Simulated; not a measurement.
Molecular dynamics on a 2×2×1 supercell (16 atoms) of CdHgSe2 (ordering on zincblende), relaxed with r2SCAN. Forces come from r2SCAN: a Nosé-Hoover thermostat at fixed volume, 100 K, steps of 1.5 fs. Classical nuclei, no spin polarisation; a few dozen steps show the first response, not equilibrium. The structure comes from a prototype and may be hypothetical.

```yaml
crystal:
  lattice:
    - [8.7224089328, 0.0, 0.0]
    - [0.0, 8.7224089328, 0.0]
    - [0.0, 0.0, 6.1407059083]
  atoms:
    - { symbol: Cd, position: [0.0, 0.0, 0.0] }
    - { symbol: Se, position: [0.0, 0.25, 0.246954717] }
    - { symbol: Hg, position: [0.25, 0.25, 0.5] }
    - { symbol: Se, position: [0.25, 0.0, 0.753045283] }
    - { symbol: Cd, position: [0.0, 0.5, 0.0] }
    - { symbol: Se, position: [0.0, 0.75, 0.246954717] }
    - { symbol: Hg, position: [0.25, 0.75, 0.5] }
    - { symbol: Se, position: [0.25, 0.5, 0.753045283] }
    - { symbol: Cd, position: [0.5, 0.0, 0.0] }
    - { symbol: Se, position: [0.5, 0.25, 0.246954717] }
    - { symbol: Hg, position: [0.75, 0.25, 0.5] }
    - { symbol: Se, position: [0.75, 0.0, 0.753045283] }
    - { symbol: Cd, position: [0.5, 0.5, 0.0] }
    - { symbol: Se, position: [0.5, 0.75, 0.246954717] }
    - { symbol: Hg, position: [0.75, 0.75, 0.5] }
    - { symbol: Se, position: [0.75, 0.5, 0.753045283] }
kpoints:
  mp_grid: { grid: [2, 2, 2] }
hamiltonian:
  xc: r2scan
scf:
  occupations: { method: fermi_dirac, width: 0.02 }
md:
  ensemble: nvt_nose_hoover
  temperature: 100
  timestep: 1.5
  n_steps: 30
  initial_velocities: maxwell_boltzmann
  seed: 7315
```

Run as `dft run input.yaml --threads 4 --pin off --max-ram 3686MiB --backend cpu --events-out ev --progress --plain --runs-dir out`. Wall time 3 min on 4 threads of Intel(R) Xeon(R) 6975P-C (Granite Rapids) (shared host), load about 0.1 per core; peak host memory 3 GiB.

**Question.** How do temperature and energy develop?

**Answer.** The temperature goes from 100 K to 40 K in 45 fs. The thermostat hasn't had time to restore it. The atoms start on their lattice sites with kinetic energy alone, so much of it first passes into potential energy. By the last step the atoms have moved 0.06 Å in the root mean square, the drift of the whole cell taken out, 0.12 Å at most.
```
step  t (fs)  T (K)  free energy F from step 0 (meV/atom)  kinetic energy (meV/atom)  largest force (eV/Å)
   0       0    100                                   0.0                       12.1                  0.01
   1     1.5    100                                   0.0                       12.1                  0.03
   2       3    100                                   0.1                       12.1                  0.07
   3     4.5     99                                   0.1                       12.0                  0.11
   4       6     98                                   0.2                       11.9                  0.14
   5     7.5     97                                   0.4                       11.8                  0.18
   6       9     96                                   0.5                       11.6                  0.22
   7    10.5     94                                   0.7                       11.4                  0.25
   8      12     92                                   0.9                       11.2                  0.29
   9    13.5     91                                   1.2                       11.0                  0.33
  10      15     88                                   1.4                       10.7                  0.36
  11    16.5     86                                   1.7                       10.4                  0.40
  12      18     84                                   2.0                       10.1                  0.43
  13    19.5     81                                   2.3                        9.8                  0.46
  14      21     78                                   2.6                        9.5                  0.50
  15    22.5     76                                   3.0                        9.2                  0.53
  16      24     73                                   3.3                        8.8                  0.56
  17    25.5     70                                   3.7                        8.5                  0.59
  18      27     67                                   4.0                        8.2                  0.61
  19    28.5     64                                   4.4                        7.8                  0.64
  20      30     62                                   4.7                        7.5                  0.66
  21    31.5     59                                   5.0                        7.1                  0.69
  22      33     56                                   5.4                        6.8                  0.71
  23    34.5     54                                   5.7                        6.5                  0.72
  24      36     51                                   6.0                        6.2                  0.74
  25    37.5     49                                   6.3                        6.0                  0.76
  26      39     47                                   6.6                        5.7                  0.77
  27    40.5     45                                   6.8                        5.5                  0.78
  28      42     43                                   7.0                        5.3                  0.79
  29    43.5     42                                   7.2                        5.1                  0.79
  30      45     40                                   7.4                        4.9                  0.80
```

Positions (Å) and forces (eV/Å) at step 30:
```
Cd   0.025  -0.004   0.005     0.038  -0.013  -0.090
Se   0.010   2.181   1.518     0.051  -0.214   0.072
Hg   2.172   2.164   3.089     0.090   0.151  -0.101
Se   2.274   0.066   4.672    -0.653  -0.309  -0.336
Cd   0.016   4.310   0.022    -0.021   0.063  -0.327
Se  -0.013   6.503   1.433     0.014   0.289   0.529
Hg   2.187   6.604   3.051    -0.206   0.019   0.019
Se   2.154   4.387   4.573     0.177   0.040   0.173
Cd   4.358  -0.005   0.015     0.393   0.169   0.048
Se   4.388   2.157   1.517    -0.134   0.162   0.097
Hg   6.556   2.145   3.066    -0.037   0.153   0.119
Se   6.547   0.018   4.648     0.133  -0.124  -0.102
Cd   4.344   4.327   0.021    -0.052   0.091  -0.187
Se   4.337   6.584   1.478     0.110  -0.380   0.165
Hg   6.488   6.543   3.077     0.145   0.016  -0.038
Se   6.544   4.376   4.631    -0.050  -0.114  -0.040
```
